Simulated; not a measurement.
**Sb7S: a first pass over candidate cells**

Level of theory: DFT PBE, scalar-relativistic, plane waves, PAW. The screen uses 420 eV, coarse Γ-centred meshes (up to 0.6 Å⁻¹ on the start cell), Gaussian smearing of 0.2 eV, tolerances of 0.08 eV/Å and 0.8 GPa and 16 steps at most, with the symmetry of each start kept. No spin polarisation. Energies are free energies per atom, good to about 0.1 eV/atom between metallic cells, end volumes are rough, and groups of ends are read at 0.1 Å.

The candidates are structure types from databases with the species swapped, cells proposed by chemical analogy and random cells on Wyckoff sites, with guessed sizes.

```tsv
#	made from	sites	V start (Å³/atom)
1	Fe7Co cell (Im-3m)	Sb 6b, 8c; S 2a	30.0
2	CePd7 cell (Fm-3m)	Sb 24d, 4b; S 4a	28.2
3	random sites (P4mm)	Sb 2c, 1b, 4e; S 1a	31.0
4	random sites (P-3m1)	Sb 6i, 1b; S 1a	33.5
5	random sites (R-3m)	Sb 18f, 3b; S 3a	29.7
6	random sites (Fm-3m)	Sb 24d, 4a; S 4b	33.5
7	random sites (R-3m)	Sb 18g, 3a; S 3b	35.0
8	random sites (F-43m)	Sb 4b, 24f; S 4d	34.5
9	random sites (Pm-3m)	Sb 6f, 1a; S 1b	35.8
10	Mg7Sb cell (P-6m2)	Sb 3k, 3j, 1e; S 1b	36.2
11	random sites (P6/mmm)	Sb 3f, 3g, 1b; S 1a	36.0
12	proposed by analogy (Pm)	Sb 1a, 1a, 1b, 1b, 1a, 1b, 1b; S 1a	27.9
13	random sites (F-43m)	Sb 24g, 4a; S 4c	28.7
14	random sites (R3m)	Sb 9b, 9b, 3a; S 3a	34.2
15	random sites (Pmmm)	Sb 1c, 4v, 2p; S 1f	31.2
16	proposed by analogy (Pm-3m)	Sb 3d, 3c, 1b; S 1a	28.0
17	proposed by analogy (R-3m)	Sb 18h, 18h, 6c; S 6c	27.9
18	Si7Ge cell (P-43m)	Sb 4e, 3c; S 1a	38.0
19	YMg7 cell (P-6m2)	Sb 3j, 3k, 1f; S 1a	39.0
20	random sites (P-62m)	Sb 6k, 1b; S 1a	28.9
21	random sites (Cmmm)	Sb 8o, 4e, 2a; S 2d	33.3
22	random sites (P4/m)	Sb 2f, 4j, 1c; S 1a	30.5
23	random sites (P-43m)	Sb 3d, 4e; S 1b	34.7
```

Task: What does the screen give?

Result: The lowest end has space group Pm (No. 6) and 30.3 Å³/atom; only candidate 12 reaches it. The lowest start before relaxing, candidate 16, ends close behind. 2 other ends lie within 0.1 eV/atom of it, so the top isn't resolved yet.

```tsv
#	E start (eV/atom)	E end (eV/atom)	end group	V end (Å³/atom)	finished	same end as
12	0.71	0.00	Pm	30.3	yes	-
17	0.06	0.01	R-3m	30.0	yes	-
16	0.06	0.04	Pm-3m	29.5	yes	-
22	1.10	0.15	P4/mmm	28.0	yes	-
15	6.74	0.18	Pmmm	29.9	yes	-
5	3.79	0.19	R-3m	28.9	yes	-
21	0.41	0.21	Cmmm	33.2	yes	-
14	2.44	0.23	R3m	37.8	yes	-
11	1.08	0.24	P6/mmm	27.9	yes	-
18	0.34	0.24	P-43m	39.7	yes	-
23	0.52	0.25	P-43m	39.9	yes	18
19	0.85	0.25	P-6m2	26.5	yes	-
10	0.68	0.25	P-6m2	26.2	yes	19
1	0.33	0.25	Im-3m	26.3	yes	-
2	0.34	0.32	Fm-3m	26.4	yes	-
6	0.55	0.32	Fm-3m	26.6	yes	2
13	0.76	0.35	F-43m	31.4	yes	-
7	4.41	0.37	R-3m	27.7	stopped early	-
4	0.83	0.39	P-3m1	37.5	yes	-
3	1.67	0.44	P4mm	33.9	yes	-
20	7.08	0.50	P-62m	40.7	yes	-
8	0.81	0.51	F-43m	35.5	yes	-
9	6.02	1.25	Pm-3m	60.2	yes	-
```

Energies count from the lowest end; groups are read at 0.1 Å. Cells stopped early, at the step cap or the time limit, are upper bounds. Ends are matched loosely, so a merged end can be a slightly distorted copy, and ends listed apart can be strained forms of one structure.

No dispersion correction is applied, so the spacing and binding between layers, chains or molecules are poorly described (Pm), and this can change margins and order among such cells. Spin–orbit coupling, which can matter for Sb, is left out. The runs shown took about 62 CPU minutes on Intel(R) Xeon(R) Processor @ 2.50GHz (Skylake/Cascade Lake), a shared host. Some candidate types were left out of the draw beforehand, so a known form may be missing.
